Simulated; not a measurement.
Computed with DFT PBE, scalar-relativistic, plane waves, PAW. All cells share a 420 eV cutoff and Γ-centred k meshes spaced at most about 0.3 Å⁻¹ (2π included). No spin polarisation in the final relaxations.

Temperature and zero-point effects are left out. All come from trial cells, and lower structures may exist.

**Question.** Order these relaxed structures of Sn₂GeO₃ by energy, lowest first, with the energy over the lowest of them.
A.

```
Sn Ge O
1.0
     3.49698    0.00000    0.00000
     0.00000   14.88901    0.00000
     0.00000    0.00000    4.18987
Sn Ge O
4 2 6
Direct
  0.50000 0.40311 0.00675
  0.50000 0.75283 0.00770
  0.00000 0.59689 0.50675
  0.00000 0.24717 0.50770
  0.50000 0.06772 0.92745
  0.00000 0.93228 0.42745
  0.50000 0.33661 0.50673
  0.50000 0.68620 0.50631
  0.50000 0.99910 0.54450
  0.00000 0.31380 0.00631
  0.00000 0.66339 0.00673
  0.00000 0.00090 0.04450
```

B.

```
Sn Ge O
1.0
     3.79050    0.00000    0.00000
     0.00000    3.79050    0.00000
     0.00000    0.00000   14.73499
Sn Ge O
4 2 6
Cartesian
  0.0000 0.0000 1.1172
  1.8953 1.8953 3.8660
  1.8953 1.8953 8.6595
  1.8953 1.8953 13.4774
  0.0000 0.0000 6.0330
  0.0000 0.0000 10.8316
  1.8953 0.0000 14.6715
  1.8953 0.0000 5.0557
  1.8953 0.0000 9.8530
  0.0000 1.8953 14.6715
  0.0000 1.8953 5.0557
  0.0000 1.8953 9.8530
```

**Answer.** A (0 meV/atom), B (12 meV/atom). Forms: A Pmn2_1; B P4mm. Counting O atoms around Ge and Sn (those within 1.25 times the shortest such distance or 1.15 times the sum of covalent radii, 1.27 where that leaves under three): A has Sn 4, Ge 3; B has Sn 4, Ge 4.

No dispersion correction is applied, so the spacing and binding between layers, chains or molecules are poorly described (Pmn2_1, P4mm), and this can change margins and order among such cells. Cells relaxed within their symmetry can be saddle points. Some candidate types were left out of the draw beforehand, so a known form may be missing.

Time and hardware: of two of the runs behind this (PBE cell relaxation; inputs of 12 atoms), the shorter took 3.1 min of wall time and the longer 4.6 min, on 1 to 4 threads of Arm Neoverse V2. Launch command of the longer: `dft run input.yaml --threads 1 --pin off --max-ram 2560MiB --backend cpu --events-out ev --progress --plain --runs-dir out`. The hosts were shared with other jobs. The program was a development build.
